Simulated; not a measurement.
# CuF2: one geometry, two states, part 2 of 2

Aim: solve CuF2 (a cell strained and shaken away from equilibrium) from each of its saved states, at one geometry and mesh, and see which is lowest and how they differ.

DFT, r2SCAN, with U_eff = 4.89 eV on Cu d, plane waves, PAW. Earlier steps stand in the parts before.

## Step 4: Run from state B

Input file input.yaml:

```yaml
crystal:
  lattice:
    - [3.496636, -0.087846, 0.097316]
    - [-0.121296, 4.418153, 0.153029]
    - [0.704102, 0.139463, 4.634469]
  atoms:
    - { symbol: Cu, position: [0.983591, 0.982134, 0.012885] }
    - { symbol: Cu, position: [0.407202, 0.507703, 0.467272] }
    - { symbol: F, position: [0.936372, 0.330268, 0.33557] }
    - { symbol: F, position: [0.586343, 0.781368, 0.217014] }
    - { symbol: F, position: [0.00204, 0.711755, 0.715233] }
    - { symbol: F, position: [0.456058, 0.148827, 0.783279] }
kpoints:
  mp_grid: { grid: [5, 4, 4], shift: [0.0, 0.0, 0.0] }
magnetization:
  spin_polarized: true
scf:
  occupations: { method: tetrahedron }
  lower_state_search: "off"
  max_iter: 200
hamiltonian:
  pseudopotentials: { kind: paw }
  xc: r2scan
  hubbard:
    projectors: all-electron-ortho-atomic
    sites: [{ species: Cu, l: d, u_eff: 4.89 }]
basis:
  ecutwfc: 500
  fft_grid_basis: typed
output:
  forces: true
  stress: true
  eigenvalues: true
  bader: true
  populations: true
  elf: true
  write_potential: true
  volumetric_format: npy
  dos:
    e_range: [-12, 8]
    de: 0.05
    projected: { site_lists: { Cu: [Cu], F: [F] } }
checkpoint:
  read: saved_state
```

What it wrote:

```text
Warning: output.forces, output.stress, relax.cell or npt_langevin: where a Kohn–Sham band that disperses or a degenerate level is filled in part under the method tetrahedron, the forces or the stress that this run publishes need not agree with its energy (scf.occupations.method in the input reference, under Limitations); prefer a smearing scheme for the forces or the stress
Warning: RAYON_NUM_THREADS=1 ignored (pool sized by the plan → 1); use --threads N
Cu: projections on atomic orbitals take those of the free atom [Ne] 3s2 3p6 3d10 4s1, of charge +0.00 (hamiltonian.pseudopotentials.projection_atoms); the dataset's partial waves leave at most 2.0e-6 of an orbital's norm unspanned inside its sphere
F: projections on atomic orbitals take those of the free atom [He] 2s2 2p5, of charge +0.00 (hamiltonian.pseudopotentials.projection_atoms); the dataset's partial waves leave at most 1.6e-8 of an orbital's norm unspanned inside its sphere
band count auto-derived: 41 (N_el = 66.0; filled up to band 33; 40 by the electrons, moments and atoms)
Engine: dft, x86_64-unknown-linux-gnu
Pseudopotentials: kind: paw
Pseudopotential: Cu, paw, valence charge 19, recommended cutoff 500 eV (meta_gga), Cu.paw
Pseudopotential: F, paw, valence charge 7, recommended cutoff 500 eV (meta_gga), F.paw
Functional definition: r2SCAN
  parameter k0 = 0.174
  parameter k1 = 0.065
  parameter a1 = 4.9479
  exchange = r2scan_x(k0 = k0, k1 = k1, a1 = a1)
  correlation = r2scan_c
Crystal: 6 atoms, lattice volume = 71.159 Å³
Basis set: ecut = 500 eV, 1813 PW (Γ), exchange–correlation on 108×144×144 points (64 copies of the dense FFT grid, shifted against one another)
Bands: 41, of which v1, the nominal top of the filled ones, is band 33 counted from 1 (32 counted from 0)
Symmetry: 1 space group operations
Space group: P1 (ITA 1), of the structure as read, at distance tolerance 4.1e-5 Å
k-points: 42 of 80 (time reversal used)
Non-local potential: Cu, projectors of the file, l = 0: 3, l = 1: 2, l = 2: 3, l = 3: 1
Non-local potential: F, projectors of the file, l = 0: 2, l = 1: 2, l = 2: 1
PAW form: soft (Blöchl's): semilocal exchange-correlation on the pseudo side does not see the compensation charge
PAW frozen core: Cu, regenerated for the run's functional (the file was generated under x = pbe(κ = 0.804, μ = 0.2195149727645171), c = pbe(β = 0.06672455060314922))
PAW frozen core: F, regenerated for the run's functional (the file was generated under x = pbe(κ = 0.804, μ = 0.2195149727645171), c = pbe(β = 0.06672455060314922))
PAW one-centre angular grid: Cu, 590 points (default); XC on 160 Gauss nodes
PAW one-centre angular grid: F, 302 points (default); XC on 160 Gauss nodes
Initial density: read from a saved state, or passed on in memory by an earlier SCF of this step, an earlier step, the calling program or the single point that the run made first
Initial wavefunctions: pseudopotential atomic-orbital guess
Functional: x = r2scan, c = r2scan; τ floored in thin density (d = 2e-4 eV/Å³)
iter 1 solved again at ethr=3.08e-5 eV; its pass at ethr=3.10e-3 eV (dr2=2.03e-2 eV) is discarded
SCF iter   1: F=—  HF=-16497.332146 eV  |F-HF|=—  |Δ(HF+E_count)|=         —  Δρ=1.43e-2 (↑1.42e-2 ↓1.43e-2)  dr2=2.06e-2  dr2_τ=1.09e-2  dr2_m=5.26e-2  M=0.000 μB ∫|m|=1.922 μB  β_m=0.30  ethr=3.08e-5  ⟨swp⟩=2.5  Hψ=19083  notcnv=0
preconditioner: auto → Resta (q_TF=auto, 2.694 Å⁻¹)  ε∞=4.2  [insulator: Δε(μ)=3.307 eV  Ē_g=17.334 eV  n_scr=22 (ndim 8)  ℏωp=31.1 eV  f_vac=0.191  ε∞_Penn≈4.2]
spin=Collinear: Resta preconditioning applied to the charge; magnetization (m = ρ↑ − ρ↓) channel mixes plain (no charge-response kernel on spin).
SCF iter   2: F=—  HF=-16497.593163 eV  |F-HF|=—  |Δ(HF+E_count)|=   2.61e-1  Δρ=1.02e-2 (↑1.01e-2 ↓1.02e-2)  dr2=1.07e-2  dr2_τ=6.38e-2  dr2_m=2.66e-2  M=0.000 μB ∫|m|=1.921 μB  β_m=0.65  ethr=3.08e-5  ⟨swp⟩=3.2  Hψ=7425  notcnv=0
SCF iter   3: F=—  HF=-16498.032715 eV  |F-HF|=—  |Δ(HF+E_count)|=   4.40e-1  Δρ=2.57e-3 (↑2.57e-3 ↓2.54e-3)  dr2=1.06e-2  dr2_τ=3.98e-4  dr2_m=1.54e-4  M=0.000 μB ∫|m|=1.915 μB  β_m=0.51  ethr=1.63e-5  ⟨swp⟩=3.7  Hψ=7682  notcnv=0
SCF iter   4: F=—  HF=-16498.031651 eV  |F-HF|=—  |Δ(HF+E_count)|=   1.06e-3  Δρ=8.93e-4 (↑7.95e-4 ↓8.93e-4)  dr2=1.33e-3  dr2_τ=3.48e-5  dr2_m=1.76e-5  M=0.000 μB ∫|m|=1.917 μB  β_m=0.60  ethr=1.61e-5  ⟨swp⟩=2.4  Hψ=5279  notcnv=0
SCF iter   5: F=—  HF=-16498.031569 eV  |F-HF|=—  |Δ(HF+E_count)|=   8.20e-5  Δρ=3.97e-4 (↑3.20e-4 ↓3.97e-4)  dr2=2.81e-4  dr2_τ=6.17e-6  dr2_m=7.41e-6  M=0.000 μB ∫|m|=1.917 μB  β_m=0.65  ethr=2.01e-6  ⟨swp⟩=3.0  Hψ=6107  notcnv=0
SCF iter   6: F=—  HF=-16498.031569 eV  |F-HF|=—  |Δ(HF+E_count)|=   4.09e-7  Δρ=2.02e-4 (↑1.50e-4 ↓2.02e-4)  dr2=7.55e-5  dr2_τ=1.16e-6  dr2_m=2.95e-6  M=0.000 μB ∫|m|=1.917 μB  β_m=0.83  ethr=4.26e-7  ⟨swp⟩=2.9  Hψ=5915  notcnv=0
SCF iter   7: F=—  HF=-16498.031561 eV  |F-HF|=—  |Δ(HF+E_count)|=   8.29e-6  Δρ=8.58e-5 (↑7.22e-5 ↓8.58e-5)  dr2=1.50e-5  dr2_τ=2.39e-7  dr2_m=2.50e-7  M=0.000 μB ∫|m|=1.917 μB  β_m=0.81  ethr=1.14e-7  ⟨swp⟩=2.6  Hψ=5748  notcnv=0
SCF iter   8: F=—  HF=-16498.031560 eV  |F-HF|=—  |Δ(HF+E_count)|=   5.52e-7  Δρ=3.82e-5 (↑2.73e-5 ↓3.82e-5)  dr2=2.37e-6  dr2_τ=3.57e-8  dr2_m=6.69e-8  M=0.000 μB ∫|m|=1.917 μB  β_m=0.90  ethr=2.27e-8  ⟨swp⟩=2.5  Hψ=6000  notcnv=0
SCF iter   9: F=—  HF=-16498.031561 eV  |F-HF|=—  |Δ(HF+E_count)|=   6.07e-7  Δρ=2.27e-5 (↑1.95e-5 ↓2.27e-5)  dr2=6.31e-7  dr2_τ=4.82e-9  dr2_m=2.35e-8  M=0.000 μB ∫|m|=1.917 μB  β_m=0.76  ethr=3.59e-9  ⟨swp⟩=3.0  Hψ=7064  notcnv=0
SCF iter  10: F=—  HF=-16498.031561 eV  |F-HF|=—  |Δ(HF+E_count)|=   1.11e-7  Δρ=8.47e-6 (↑4.59e-6 ↓8.47e-6)  dr2=3.32e-8  dr2_τ=1.06e-9  dr2_m=1.05e-8  M=0.000 μB ∫|m|=1.917 μB  β_m=0.88  ethr=1.52e-10  ⟨swp⟩=5.0  Hψ=22283  notcnv=0
SCF iter  11: F=-16498.031561 eV  HF=-16498.031561 eV  |F-HF|=3.92e-8  |Δ(HF+E_count)|=   1.43e-7  Δρ=6.52e-6 (↑2.08e-6 ↓6.52e-6)  dr2=1.35e-8  dr2_τ=2.40e-10  dr2_m=6.21e-9  M=0.000 μB ∫|m|=1.917 μB  ethr=5.03e-11  ⟨swp⟩=6.9  Hψ=18270  notcnv=0
SCF 1 converged in 11 iterations: F = -16498.031561 eV  dr2 = 1.35e-8
this state was not tested for a lower state beside it, because cold or Methfessel-Paxton smearing, or corrected tetrahedra, fill the levels in a way that the test cannot read (fill_not_monotonic; see scf.lower_state_search)
SCF converged after 11 iterations
Magnetization: 0.0000 μB (33.0000 up, 33.0000 down)
Absolute magnetization: 1.9007 μB (∫|ρ↑−ρ↓|, with the PAW one-centre terms)
Spin contamination: 0.9737 ħ² per cell (⟨S²⟩ above its minimum at these occupations)
Per-site moments (μB) at R_I (Å): [(-0.7680821946435746, 0.7070055235373819), (0.7761704028966574, 0.6811874029794587), (0.0045087178207811, 0.8245769581056714), (0.012885855583463788, 0.6811874029794587), (-0.0345787482911658, 0.7781065157329771), (-0.02173164100927482, 0.7811573021429778)]
Free energy (F): -16498.031561 eV
Harris-Foulkes:  -16498.031561 eV  (|F-HF|=3.92e-8)
Internal energy: -16498.031561 eV  (E = F + TS)
E sigma→0 (E₀):  -16498.031561 eV
Fermi energy:    4.085046 eV
--- Per-component energies (eV) ---
  E_band       = -1361.142713
  E_kinetic    = 1420.085458
  E_local      = -12961.680307  (includes V_loc(G=0)·N_el)
  E_nonlocal   = 1078.073804
  E_hartree    = 5518.526377
  E_xc         = -480.034520
  E_vxc        = -705.462694  (∫ρ·V_xc dr)
  E_hubbard    = 1.051681  (on-site DFT+U / exact-exchange correction)
  E_vhub       = -42.545142  (the Hubbard potential's part of the band-sum identity)
  E_paw        = -4158.186391  (= ΣΔE_a)
  E_vpaw       = -1236.834536  (= ΣTr[D̂ρ^β])
  E_aug_tail   = 0.004607  (compensation charges beyond the density's cutoff)
  E_vtau       = 50.162377  (kinetic-family band-sum trace: ∫τ·v_τ [+ j·A + Jᵃ·Aᵃ] dr)
  E_ewald      = -6915.144488
  E_core_change = -0.727782  (= ΣΔE_core)
  E_smearing   = -0.000000  (= −TS)
  E_closure    = -0.000000  (closes the sum)
  Σ components = -16498.031561   (vs F -16498.031561, Δ=0.00e0)
--- Forces (eV/Å), atoms counted from 1 ---
  atom   1  Cu     2.41192256     2.15346908    -1.65167370
  atom   2  Cu     0.32104818    -4.34417886     4.39410374
  atom   3  F     -0.28807780    -1.03269299    -1.25955341
  atom   4  F     -1.60462157     2.62512645    -1.67485423
  atom   5  F     -0.10615727    -0.42194902    -0.12866258
  atom   6  F     -0.73412289     1.02018330     0.32065169
  max |Σ_I F_I| component: 4.20e-5 eV/Å
--- Stress (GPa, compression-positive) ---
        4.678543       9.912625      -7.543181
        9.913137      11.363505     -12.717958
       -7.543600     -12.717434       8.723096
  P = ⅓ Tr σ = 8.2550 GPa (82.550 kbar)
--- Band table (eV; the first three rows and the last of 84) ---
  k-point 0 ↑: bands = ["-111.8869", "-110.4151", "-68.8421", "-67.5917", "-66.5793", "-66.3338", "-66.3079", "-66.1816", "-20.2951", "-18.2126", "-17.7561", "-17.5072", "-3.8080", "-1.9537", "-1.7394", "-1.4491", "-0.8665", "-0.4557", "-0.1070", "0.1542", "0.6857", "0.7905", "1.0294", "1.4666", "1.7209", "1.9310", "2.5113", "2.6458", "2.7384", "2.9608", "3.2721", "3.3103", "3.7390", "7.6491", "9.1409", "14.2451", "14.8011", "15.3907", "18.2014", "19.2926", "20.0792"]
  k-point 1 ↑: bands = ["-111.8869", "-110.4151", "-68.8421", "-67.5917", "-66.5793", "-66.3338", "-66.3079", "-66.1816", "-20.2818", "-18.1968", "-17.7971", "-17.5067", "-3.7573", "-1.9169", "-1.6900", "-1.3016", "-0.8084", "-0.5249", "-0.2103", "0.0192", "0.5634", "0.7073", "1.2581", "1.4846", "1.7224", "1.9861", "2.4038", "2.5421", "2.7414", "2.8677", "3.2176", "3.3438", "3.6607", "7.7462", "9.8108", "13.3469", "14.6819", "15.6589", "18.6456", "19.6661", "19.8456"]
  k-point 2 ↑: bands = ["-111.8869", "-110.4151", "-68.8421", "-67.5917", "-66.5793", "-66.3338", "-66.3079", "-66.1816", "-20.2682", "-18.1769", "-17.8420", "-17.5064", "-3.7044", "-1.9213", "-1.6109", "-1.0677", "-0.7741", "-0.6120", "-0.2112", "-0.1239", "0.2929", "0.7085", "1.3416", "1.5234", "1.7941", "2.0077", "2.2775", "2.4769", "2.6251", "2.9801", "3.0828", "3.3918", "3.5951", "7.7888", "11.2000", "11.7804", "14.9394", "15.5793", "18.7384", "19.6546", "20.8340"]
  k-point 41 ↓: bands = ["-111.9560", "-110.2907", "-68.6131", "-67.9440", "-66.6577", "-66.2823", "-66.1847", "-66.0125", "-20.1775", "-18.0525", "-17.8633", "-17.7092", "-3.5622", "-1.8743", "-1.6373", "-1.2262", "-0.7294", "-0.4422", "-0.1586", "0.0555", "0.3594", "0.5919", "1.0644", "1.2484", "1.4170", "1.6144", "1.9280", "2.3774", "2.5820", "2.9101", "3.0037", "3.1560", "3.9241", "7.7259", "12.7110", "14.1083", "15.0503", "16.4241", "17.4896", "18.1479", "19.5823"]
Occupation matrices written to <dir>
--- Löwdin populations: 6 sites ---
  site symbol       q [e]    m [muB]
     0     Cu     17.5632    -0.7675
     1     Cu     17.5160     0.8064
     2      F      7.6805     0.0085
     3      F      7.6171     0.0220
     4      F      7.6681    -0.0400
     5      F      7.6607    -0.0303
  spilling = 0.004461 (of n_electrons = 66.000000)
--- Bader charges: 6 sites ---
  site symbol  charge [e]  shift [e]    m [muB]
     0     Cu      1.4470     0.0065    -0.8072
     1     Cu      1.4788     0.0071     0.8423
     2      F     -0.7522     0.0015     0.0044
     3      F     -0.7018     0.0076     0.0150
     4      F     -0.7309     0.0028    -0.0346
     5      F     -0.7409     0.0017    -0.0200
  estimated error of the sums over rays = 2.5e-4 e
```

It took 1.7 min on 1 thread of an x86-64 CPU, shared host; peak memory 0.78 GiB.

## Step 5: State B: levels and charges

Counts of states in windows (eV from the Fermi level; tetrahedra), total and projected:

| from | to | total | up | down | Cu d | F p |
| --- | --- | --- | --- | --- | --- | --- |
| -8.0 | -7.0 | 2.00 | 1.00 | 1.00 | 0.88 | 1.04 |
| -7.0 | -6.0 | 0.82 | 0.32 | 0.51 | 0.41 | 0.40 |
| -6.0 | -5.0 | 5.18 | 2.68 | 2.49 | 2.64 | 2.40 |
| -5.0 | -4.0 | 7.07 | 3.39 | 3.68 | 4.70 | 2.25 |
| -4.0 | -3.0 | 6.15 | 3.13 | 3.02 | 3.68 | 2.31 |
| -3.0 | -2.0 | 7.08 | 3.60 | 3.48 | 2.79 | 4.06 |
| -2.0 | -1.0 | 8.70 | 4.42 | 4.29 | 1.95 | 6.58 |
| -1.0 | 0.0 | 5.00 | 2.45 | 2.54 | 1.07 | 3.85 |
| 0.0 | 1.0 | 0.00 | 0.00 | 0.00 | 0.00 | 0.00 |
| 1.0 | 2.0 | 0.00 | 0.00 | 0.00 | 0.00 | 0.00 |
| 2.0 | 3.0 | 0.00 | 0.00 | 0.00 | 0.00 | 0.00 |
| 3.0 | 4.0 | 2.00 | 1.00 | 1.00 | 1.56 | 0.33 |
| 4.0 | 5.0 | 0.00 | 0.00 | 0.00 | 0.00 | 0.00 |
| 5.0 | 6.0 | 0.08 | 0.04 | 0.05 | 0.00 | 0.01 |
| 6.0 | 7.0 | 0.38 | 0.18 | 0.19 | 0.01 | 0.04 |

On the mesh the valence top lies at 0.00 eV and the conduction bottom at 3.32 eV on this scale.

By element, from the tables in the log (a charge is positive for electrons lost): Löwdin charges also hold the electrons that the projection spills.

```csv
element,atoms,Bader charge (e),Bader volume (Å³),Löwdin charge (e),"Bader moment, size (μB)"
Cu,2,+1.45 to +1.48,9.6 to 10.2,+1.44 to +1.48,0.81 to 0.84
F,4,-0.75 to -0.70,11.6 to 13.4,-0.68 to -0.62,0.00 to 0.03
```

Löwdin charges rest on a small set of atomic orbitals that misses 0.4 % of the electrons, so they need not add up to the cell's charge and can differ from Bader's even in sign.

Eigenvalues of the corrected shells' occupation matrices:

```csv
atom,shell,spin,eigenvalues
Cu1,d,up,0.21 0.99 0.99 1.00 1.00
Cu1,d,down,0.98 0.99 0.99 0.99 1.00
Cu2,d,up,0.99 0.99 0.99 0.99 1.00
Cu2,d,down,0.17 0.99 0.99 0.99 1.00
```

The main site moments: Cu1 down, Cu2 up.

## Step 6: Comparison

This closing draws on all 2 parts.

```
state  free energy (meV/atom)  largest site moment (μB)  size of the net moment (μB/cell)  gap (eV)  pressure (GPa)  largest force (eV/Å)  SCF cycles
    A                    10.3                      0.79                              2.00      3.00             8.6                  6.26          11
    B                     0.0                      0.78                              0.00      3.32             8.3                  6.19          11
```

State B wins by 10.3 meV per atom over A. The atoms are far from rest (forces to 6.3 eV/Å), so order and character hold for this geometry alone. Every run converged, so convergence alone does not show that a state is the lowest.

Caveats: empty levels are not fully converged; forces and stress under tetrahedra may miss the slope of the energy.
